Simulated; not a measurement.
This Zn2CdO3 structure is the end of a relaxation. The cell was found from a structure generator's guess, not taken from experiment.

Theory: DFT PBE, scalar-relativistic, plane waves, PAW. Cutoff 420 eV, Γ-centred mesh, Gaussian smearing, no spin polarisation.

```
CELL_PARAMETERS angstrom
-1.68159 1.68159 7.25985
1.68159 -1.68159 7.25985
1.68159 1.68159 -7.25985
ATOMIC_POSITIONS crystal
Zn 0.82571 0.82571 0.00000
Zn 0.17429 0.17429 0.00000
Cd 0.50000 0.50000 0.00000
O 0.40126 0.90126 0.50000
O 0.09874 0.59874 0.50000
O 0.75000 0.25000 0.50000
```

Energies over the elements count from the elements' standard structures at the same level (O₂ as a molecule), with no fitted energy shifts.

Problem. Find its symmetry and describe it.

Solution. I-4m2 (No. 119), with Zn and Cd ordered on zinc blende sites. Conventional cell: a = 3.363 Å, c = 14.520 Å. Around Zn lie 4 O at 2.01 Å; Cd has 4 O at 2.21 Å; around O on a site of symmetry 2mm lie 2 Zn at 2.01 Å and 2 Cd at 2.21 Å; O on a site of symmetry -4m2 is surrounded by 4 Zn at 2.01 Å.

Problem. What is its formation energy per atom?

Solution. −1.259 eV/atom. Whether it is stable depends on the other phases of the system, which aren't compared here.

Problem. Is it a metal?

Solution. No, the gap on the 14×14×14 mesh is 0.16 eV.

The last run used a 14×14×14 mesh for its 6-atom cell and Gaussian smearing of 0.01 eV. Kohn–Sham gaps at this level usually fall short of measured ones. Small gaps are read on the mesh alone, and bands can cross between its points. A later test with randomly moved atoms came back to the same energy, though modes that don't fit the test's cell weren't probed.

Wall times with 6 atoms in the input, where recorded: PBE single point, 14 s; PBE cell relaxation (2 runs), 88 s to 5.5 min each. They ran on one thread of Arm Neoverse V2. Launch command: `dft run input.yaml --threads 1 --pin off --max-ram 2560MiB --backend cpu --events-out ev --progress --plain --runs-dir out`. Each time covers all that its run computed. The hosts were shared with other jobs. The program was a development build.
